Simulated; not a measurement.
input.yaml

```yaml
crystal:
  lattice:
    - [5.1383702876, 0.0, 0.0]
    - [-2.5691851438, 4.4499592032, 0.0]
    - [0.0, 0.0, 8.4112154216]
  atoms:
    - { symbol: Cs, position: [0.3333333333, 0.6666666667, 0.25] }
    - { symbol: Cs, position: [0.6666666667, 0.3333333333, 0.75] }
hamiltonian:
  xc: lda
  pseudopotentials:
    kind: paw_fr
    paw:
      Cs: "pseudopotentials/Cs.paw"
basis:
  ecutwfc: 420
  fft_grid_basis: typed
kpoints:
  mp_grid: { grid: [7, 7, 4], shift: [0, 0, 0] }
magnetization:
  noncollinear: true
  spin_orbit: true
scf:
  occupations: { method: fermi_dirac, width: 0.1 }
```

Output

```
Warning: the record states the generating functional pbe (its physics header spells it `PBE`), which answers neither for hamiltonian.xc's functional nor for the lda family's — results may be inconsistent (PPs are generated against a specific XC)
Engine: dft, aarch64-unknown-linux-gnu
Pseudopotentials: kind: paw_fr
Pseudopotential: Cs, paw_fr, valence charge 9, recommended cutoff 420 eV (normal) 
Functional definition: SPW92
  exchange = slater_x
  correlation = pw_c
non-collinear run that drives no moment, with spin-orbit: no starting moment large enough to seed its density (crystal.atoms[].spin), no starting occupations that ask for one, no magnetisation constraint and no magnetic field, so the semilocal B_xc is pinned to zero
Crystal: 2 atoms, lattice volume = 192.327 Å³
Basis set: ecut = 420 eV, 3791 PW (Γ)
Bands: 26, of which v1, the nominal top of the filled ones, is band 18 counted from 1 (17 counted from 0)
Symmetry: 24 space group operations + 24 with time reversal
Magnetic group: BNS 194.264 (UNI 1494), of the structure as read, at distance tolerance 5.8e-5 Å
k-points: 24 of 196
Projection manifold: j_resolved (fully-relativistic pseudo-atomic orbitals)
Non-local potential: Cs, projectors of the file, l = 0: 3, l = 1: 4, l = 2: 4, l = 3: 4
PAW form: soft (Blöchl's): semilocal exchange-correlation on the pseudo side does not see the compensation charge
PAW frozen core: Cs, regenerated for the run's functional, and the local potential with it (the file was generated under x = pbe(κ = 0.804, μ = 0.2195149727645171), c = pbe(β = 0.06672455060314922))
PAW one-centre angular grid: Cs, 194 points (default); XC on 64 Gauss nodes
Initial density: superposition of atomic densities (chi_scale 0.1, normalization cell)
Initial wavefunctions: pseudopotential atomic-orbital guess
Functional: x = slater, c = lda
SCF iter   1: F=—  HF=-11017.996801 eV  |F-HF|=—  |Δ(HF+E_count)|=         —  Δρ=2.82e-3  dr2=3.76e-2  dr2_m=0.00e0 (ungated)  ethr=3.10e-3  |M|=0.00e0 ∫|m|=0.00e0 μB  |m|>n=0.0e0 m-floor=0.0e0 τ_xc=0.0e0  β_m=0.30  ⟨swp⟩=10.2  Hψ=2020  notcnv=0
spin=Noncollinear: Kerker preconditioning applied to the charge; magnetization (m_x, m_y, m_z) channels mix plain (no charge-response kernel on spin).
SCF iter   2: F=—  HF=-11017.991921 eV  |F-HF|=—  |Δ(HF+E_count)|=   4.88e-3  Δρ=2.25e-3  dr2=2.50e-2  dr2_m=0.00e0 (ungated)  ethr=2.09e-4  |M|=0.00e0 ∫|m|=0.00e0 μB  |m|>n=0.0e0 m-floor=0.0e0 τ_xc=0.0e0  β_m=0.53  ⟨swp⟩=1.2  Hψ=413  notcnv=0
SCF iter   3: F=—  HF=-11017.981266 eV  |F-HF|=—  |Δ(HF+E_count)|=   1.07e-2  Δρ=6.20e-4  dr2=2.20e-3  dr2_m=0.00e0 (ungated)  ethr=1.39e-4  |M|=0.00e0 ∫|m|=0.00e0 μB  |m|>n=0.0e0 m-floor=0.0e0 τ_xc=0.0e0  β_m=0.75  ⟨swp⟩=2.0  Hψ=488  notcnv=0
SCF iter   4: F=—  HF=-11017.980892 eV  |F-HF|=—  |Δ(HF+E_count)|=   3.74e-4  Δρ=2.34e-4  dr2=1.26e-4  dr2_m=0.00e0 (ungated)  ethr=1.22e-5  |M|=0.00e0 ∫|m|=0.00e0 μB  |m|>n=0.0e0 m-floor=0.0e0 τ_xc=0.0e0  β_m=0.87  ⟨swp⟩=2.1  Hψ=540  notcnv=0
SCF iter   5: F=—  HF=-11017.980971 eV  |F-HF|=—  |Δ(HF+E_count)|=   7.86e-5  Δρ=4.59e-5  dr2=4.37e-6  dr2_m=0.00e0 (ungated)  ethr=6.98e-7  |M|=0.00e0 ∫|m|=0.00e0 μB  |m|>n=0.0e0 m-floor=0.0e0 τ_xc=0.0e0  β_m=0.94  ⟨swp⟩=1.8  Hψ=351  notcnv=0
SCF iter   6: F=—  HF=-11017.980954 eV  |F-HF|=—  |Δ(HF+E_count)|=   1.61e-5  Δρ=1.01e-5  dr2=5.30e-7  dr2_m=0.00e0 (ungated)  ethr=2.43e-8  |M|=0.00e0 ∫|m|=0.00e0 μB  |m|>n=0.0e0 m-floor=0.0e0 τ_xc=0.0e0  β_m=0.97  ⟨swp⟩=2.3  Hψ=564  notcnv=0
SCF iter   7: F=-11017.980955 eV  HF=-11017.980955 eV  |F-HF|=2.07e-8  |Δ(HF+E_count)|=   3.86e-7  Δρ=3.76e-6  dr2=5.72e-8  dr2_m=0.00e0 (ungated)  ethr=5.56e-10  |M|=0.00e0 ∫|m|=0.00e0 μB  |m|>n=0.0e0 m-floor=0.0e0 τ_xc=0.0e0  ⟨swp⟩=2.5  Hψ=645  notcnv=0
SCF 1 converged in 7 iterations: F = -11017.980955 eV  dr2 = 5.72e-8
SCF converged after 7 iterations
Magnetization: |M| = 0.0000 μB,  M = (+0.0000, +0.0000, +0.0000) μB
Absolute magnetization: 0.0000 μB (∫|m|)
  site 0: m = (+0.0000, +0.0000, +0.0000) μB, |m| = 0.0000 μB  (R = 2.12 Å)
  site 1: m = (+0.0000, +0.0000, +0.0000) μB, |m| = 0.0000 μB  (R = 2.12 Å)
Free energy (F): -11017.980955 eV
Harris-Foulkes:  -11017.980955 eV  (|F-HF|=2.07e-8)
Internal energy: -11017.902946 eV  (E = F + TS)
E sigma→0 (E₀):  -11017.941950 eV
Entropy (-TS):   -0.078009 eV (-39.005 meV/atom)
Fermi energy:    2.809787 eV
--- Per-component energies (eV) ---
  E_band       = -172.504151
  E_kinetic    = 282.951045
  E_local      = -725.200047  (includes V_loc(G=0)·N_el)
  E_nonlocal   = 65.347522
  E_hartree    = 250.583167
  E_xc         = -342.821956
  E_vxc        = -249.564846  (∫ρ·V_xc dr)
  E_paw        = -9814.020474  (= ΣΔE_a)
  E_vpaw       = -47.204237  (= ΣTr[D̂ρ^β])
  E_aug_tail   = -0.000002  (compensation charges beyond the density's cutoff)
  E_ewald      = -735.285410
  E_core_change = 0.543211  (= ΣΔE_core)
  E_smearing   = -0.078009  (= −TS)
  E_closure    = 0.000000  (closes the sum)
  Σ components = -11017.980955   (vs F -11017.980955, Δ=0.00e0)
```

The run behind this (2 atoms in its input) took 8.2 s of wall time on 2 threads of Arm Neoverse V1. The host was shared, and the program was a development build.
